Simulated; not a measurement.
# OsO2: the cost of one run

Program: an electronic-structure code. Level of theory: DFT PBE, scalar-relativistic, plane waves, PAW, unless a step names another level. These are calculated values, not measurements.

1 further run of the same task is left out (set aside as unsound or not needed).

### 1 The structure to begin with

It takes space group P4_2/mnm (No. 136, tetragonal). Conventional cell: a = 4.509 Å, b = 4.509 Å, c = 3.205 Å, α = 90.00°, β = 90.00°, γ = 90.00°. Around Os (site symmetry mmm) lie 6 O at 1.96 to 2.02 Å. Around O (site symmetry m2m) lie 3 Os at 1.96 to 2.02 Å.

As a file:

```
Os O
1.0
     4.50930    0.00000    0.00000
     0.00000    4.50930    0.00000
     0.00000    0.00000    3.20519
Os O
2 4
Direct
  0.50000 0.50000 0.00000
  0.00000 0.00000 0.50000
  0.69187 0.30813 0.50000
  0.80813 0.80813 0.00000
  0.19187 0.19187 0.00000
  0.30813 0.69187 0.50000
```

It came out lowest among 27 distinct ends of the trial cells. At a tolerance of 0.05 Å it has space group P4_2/mnm (No. 136).

### 2 Relaxing to 0.001 eV/Å, on the response runs' mesh and smearing

input.yaml

```yaml
crystal:
  lattice:
    - [4.5092969643, 0.0, 0.0]
    - [0.0, 4.5092969643, 0.0]
    - [0.0, 0.0, 3.2051885579]
  atoms:
    - { symbol: Os, position: [0.5, 0.5, 0.0] }
    - { symbol: Os, position: [0.0, 0.0, 0.5] }
    - { symbol: O, position: [0.6918708305, 0.3081291695, 0.5] }
    - { symbol: O, position: [0.8081291695, 0.8081291695, 0.0] }
    - { symbol: O, position: [0.1918708305, 0.1918708305, 0.0] }
    - { symbol: O, position: [0.3081291695, 0.6918708305, 0.5] }
basis:
  ecutwfc: 420
kpoints:
  mp_grid: { grid: [8, 8, 10] }
hamiltonian:
  xc: pbe
scf:
  occupations: { method: gaussian, width: 0.1 }
output:
  forces: true
  stress: true
  eigenvalues: true
  write_density: true
  write_potential: true
  elf: true
  volumetric_format: npy
relax:
  adjacent_minimum: "off"
  f_tol: 0.001
  max_steps: 60
  cell: { stress_tol: 0.01 }
```

The run is started by

```bash
$ dft run input.yaml --threads 3 --pin off --max-ram 7680MiB --backend cpu --events-out ev --progress --plain --runs-dir out
```

**Question.** How long does this run take on 3 threads of Intel Xeon at 2.70GHz, shared host, and how much memory does it need?

About 9.4 s, with a peak of 0.5 GiB.
